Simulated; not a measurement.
## Notes on LiPN$_{2}$

```
CELL_PARAMETERS angstrom
4.69357 0.00000 0.00000
2.21410 4.31488 0.00000
0.00000 0.00000 20.42875
ATOMIC_POSITIONS crystal
N 0.09775 0.77144 0.14950
N 0.79358 0.30351 0.35384
N 0.11445 0.87252 0.01404
N 0.80977 0.46314 0.20845
N 0.86285 0.51686 0.05890
N 0.58218 0.05187 0.24257
N 0.47919 0.12029 0.08075
N 0.22938 0.64951 0.27438
P 0.88987 0.83154 0.07711
P 0.61524 0.37715 0.26956
P 0.16427 0.22013 0.02675
P 0.92010 0.75281 0.21845
Li 0.29333 0.07367 0.16984
Li 0.94933 0.67329 0.36336
Li 0.55204 0.48824 0.12170
Li 0.27019 0.02490 0.31492
```

Method: PBE, no spin polarisation; PAW, plane waves to 420 eV, 4×4×1 Γ-centred mesh, gaussian occupations (width 0.0688 eV), atoms fixed.

Problem. What happens at the Fermi level?

Solution. It is a metal on this mesh, though the bands barely overlap, with about 9 states/eV a cell as the mean within 0.25 eV of the Fermi level, mostly N p (79 %).

Problem. What is the formation energy?

Solution. -0.28 eV an atom against the elements' usual phases (free molecules for gases, crystals otherwise, with no correction for O₂ or N₂), so it is bound against them; other compounds may still compete. Relaxing would lower it.

Problem. Where is the largest force?

Solution. The largest is on P11: 4.38 eV/Å, components (-0.65, -3.75, 2.16). It makes 114° with the line to a nearest neighbour, N5 at 1.63 Å.

Origin: a slab in vacuum, so it need not be a known compound. Caveats: the exchange-correlation potential is rough where the density is thin; many states at the Fermi level without spin polarisation, so a magnetic state may lie lower; the k mesh is coarse if the cell is a metal; atoms or cell far from equilibrium; stress is the mean over slab and vacuum.

The run behind this (16 atoms in its input) took 35 s (wall time) on 2 threads (processor not recorded). The program was a development build.
